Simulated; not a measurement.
## 4 guesses for InCuO and where they end

Level of theory: DFT PBE, scalar-relativistic, plane waves, PAW. All cells share a 420 eV cutoff and Γ-centred k meshes spaced at most about 0.3 Å⁻¹ (about 0.25 or finer for metals, 2π included). No spin polarisation in the final relaxations.

Each guess was relaxed in cell and atoms at zero pressure, within the symmetry of its start. Temperature and zero-point effects are left out. Coordination counts O atoms around Cu and In (those within 1.25 times the shortest such distance or 1.15 times the sum of covalent radii; the shortest distance is added where it is long for a bond).

| guess | made from | start group | V start (Å³/atom) | end group | V end (Å³/atom) | coordination at the end | gap on mesh (eV) | E over the lowest end (meV/atom) |
| --- | --- | --- | --- | --- | --- | --- | --- | --- |
| 1 | random cell | P4/mmm | 17.9 | P4/mmm | 15.3 | In 2 from 2.6 Å, Cu 4 | 0 | 96 |
| 2 | random cell | P4/mmm | 10.4 | P4/mmm | 17.8 | In 4 from 2.7 Å, Cu 2 | 0 | 0 |
| 3 | BaSbPt type | P-6m2 | 17.1 | P-6m2 | 16.1 | In 6 from 2.9 Å, Cu 6 from 2.9 Å | 0 | 857 |
| 4 | DyAlGa type | P-6m2 | 15.9 | ? | ? | ? | ? | ? |

Guess 4 as it starts:

```cif
data_structure
_symmetry_space_group_name_H-M 'P-6m2'
_symmetry_Int_Tables_number 187
_cell_length_a 4.0814
_cell_length_b 4.0814
_cell_length_c 3.2992
_cell_angle_alpha 90.000
_cell_angle_beta 90.000
_cell_angle_gamma 120.000
_cell_volume 47.59
loop_
_atom_site_label
_atom_site_type_symbol
_atom_site_symmetry_multiplicity
_atom_site_Wyckoff_symbol
_atom_site_fract_x
_atom_site_fract_y
_atom_site_fract_z
_atom_site_occupancy
In1 In 1 a 0.00000 0.00000 0.00000 1
Cu1 Cu 1 f 0.66667 0.33333 0.50000 1
O1 O 1 d 0.33333 0.66667 0.50000 1
```

Question: Fill in the missing row: what does this guess relax into, and where does it rank?

Answer: It ends in space group P-6m2 (No. 187), with a = 3.459 Å, c = 4.491 Å, 15.5 Å³/atom and no gap. It lies 84 meV/atom over the lowest end, above guess 2 and below guess 1. Counting O atoms around Cu and In, this end has In 6 from 3.0 Å, Cu 3 and the lowest (guess 2) has In 4 from 2.7 Å, Cu 2.

Space group P-6m2 (No. 187). a = 3.459 Å, b = 3.459 Å, c = 4.491 Å, α = 90.00°, β = 90.00°, γ = 120.00°
| atom | site | symmetry | x | y | z |
| --- | --- | --- | --- | --- | --- |
| In | 1a | -6m2 | 0.0000 | 0.0000 | 0.0000 |
| Cu | 1f | -6m2 | 0.6667 | 0.3333 | 0.5000 |
| O | 1d | -6m2 | 0.3333 | 0.6667 | 0.5000 |

Formation energies are uncorrected and refer to the elements' standard structures at the same level (O₂ as a molecule).

Question: Is the lowest end bound against the elements?

Answer: Yes: its formation energy is −0.39 eV/atom. It lies below the elements, which doesn't yet make it stable against other compounds or structures.

For metals, differences of a few meV/atom aren't resolved. The zero gap of P4/mmm at 17.8 Å³/atom, P-6m2 at 16.1 Å³/atom may come from the functional, which often closes small gaps, or the cell may be a true semimetal. No Hubbard U is applied to the 3d shell of Cu. Cells relaxed within their symmetry can be saddle points; a later kick test found a lower structure for InCuO P4/mmm and InCuO P4/mmm. A lower structure may well exist outside this small set. Some candidate types were left out of the draw beforehand, so a known form may be missing.

Cost: 4 of the runs behind this (PBE cell relaxation; inputs of 3 atoms) took 27 to 60 s of wall time each, on one thread of AMD EPYC 9R45 (Zen 5). Launch command: `dft run input.yaml --threads 1 --pin off --max-ram 2560MiB --backend cpu --events-out ev --progress --plain --runs-dir out`. The hosts were shared with other jobs. The program was a development build.
